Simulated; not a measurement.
# TiW: rattling a relaxed structure

The structure comes from a proposed guess, relaxed at this level; another structure or a mixture of phases may lie lower.

These are results of DFT PBE, scalar-relativistic, plane waves, PAW, not measurements. Cutoff 420 eV; k points 12×12×6 on the computed 4-atom cell (Γ-centred); Gaussian smearing, width 0.10 eV; no spin polarisation.

The cell below (4 atoms, space group P4/nmm (No. 129)) is relaxed within its symmetry.

```
Ti W
1.0
     3.17964    0.00000    0.00000
     0.00000    3.17964    0.00000
     0.00000    0.00000    6.52110
Ti W
2 2
Direct
  0.50000 0.00000 0.86206
  0.00000 0.50000 0.13794
  0.00000 0.50000 0.61705
  0.50000 0.00000 0.38295
```

For the test a repeat of it with 8 atoms (edges 3.18, 3.18, 13.04 Å) was strained at random (σ = 1.5 % a component), the atoms were moved at random (σ = 0.05 Å), and all was relaxed again on a coarse 6×6×2 mesh (in the run’s order of axes) with 0.20 eV smearing, with no symmetry imposed.

These runs have no spin–orbit coupling, which can matter for W. The cell is a metal run without spin; a magnetic state may lie lower.

Task: Is the structure stable against such a distortion?

Result: It returns, within 2 meV/atom of the unmoved cell on that mesh and with the same symmetry when read at 0.1 Å (Cmce at 0.01 Å, so small strains and shifts remain). So it is stable against the distortions that fit this cell and that this random move excites. Modes that don't fit the cell aren't tested.

Wall-clock times, where recorded: PBE single point (8 atoms), 6.3 s; PBE cell relaxation (2 runs, 4 to 8 atoms), 60 s to 1.9 min each. They ran on one thread of Intel Xeon Platinum 8488C (Sapphire Rapids). Launch command: `dft run input.yaml --threads 1 --pin off --max-ram 2560MiB --backend cpu --events-out ev --progress --plain --runs-dir out`. The times give a sense of scale, and aren't a controlled comparison. The hosts were shared, so the times are rough. The program was a development build.
